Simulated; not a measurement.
**Li started on a Si site in α-quartz SiO2, 72 atoms, charge 0**

All numbers come from an electronic-structure code (PAW, plane waves, no spin–orbit coupling) at the single k point (¼, ¼, ¼) without its symmetry partners. The atoms were relaxed with PBEsol in a fixed cell; other functionals are single points on those atoms unless said otherwise. The valence top and gap of the host come from its small cell on a dense mesh, with the band extrema sought between the mesh points, lined up by the mean potential, PBEsol gap 5.72 eV, HSE06 gap 7.67 eV.

Cell: a = 9.902 Å, b = 9.902 Å, c = 10.886 Å, α = 90.00°, β = 90.00°, γ = 120.00°.

Nearest atoms after relaxation, from the placed atom (for vacancies from the middle of the vacant sites): O at 1.80 Å, O at 1.82 Å, O at 1.83 Å, O at 1.84 Å, Si at 3.08 Å, Si at 3.14 Å, Si at 3.17 Å, O at 3.28 Å.

Chemical potentials μ are those of reference phases of the elements at zero temperature by the same functional (the usual solids, diamond for C, grey Sn, and the molecules H2, N2, O2, F2, Cl2, Br2 and S8).

```csv
functional,E(defect) − E(host) − Σ nμ + q·E_VBM (eV),monopole (eV),alignment (eV),formation energy at E_F = VBM (eV),moment (μB),"wall time, shared host"
PBEsol,10.94,0.00,0.00,10.94,1.0 (absolute 3.1),22 s on NVIDIA GB300 (relaxation)
HSE06,11.68,0.00,0.00,11.68,1.0 (absolute 3.2),57 s on NVIDIA GB300
```

HSE06 one-electron levels near the gap (the ten most localised at most), from the host's valence top:

```
level (eV)  spin  filling  atoms sharing it  element of the atom with most weight
      0.04  down     1.00              16.3                                     O
      0.06    up     1.00               5.7                                     O
      0.15    up     1.00               8.1                                     O
      0.32  down     1.00               2.4                                     O
      0.70    up     1.00               2.1                                     O
      0.78  down     1.00               1.9                                     O
      1.49  down     1.00               3.1                                     O
      2.40    up     0.00               1.7                                     O
      2.68  down     0.00               1.6                                     O
      3.21  down     0.00               2.6                                     O
```

PBEsol tends to spread a hole over several anions where a hybrid would trap it on one, and single points on PBEsol atoms lack that distortion.

All elements are taken at their own reference at once; growth conditions shift these energies, within the limits that competing phases set.

One k point and a cell of this size can leave errors of several tenths of an eV in such numbers.
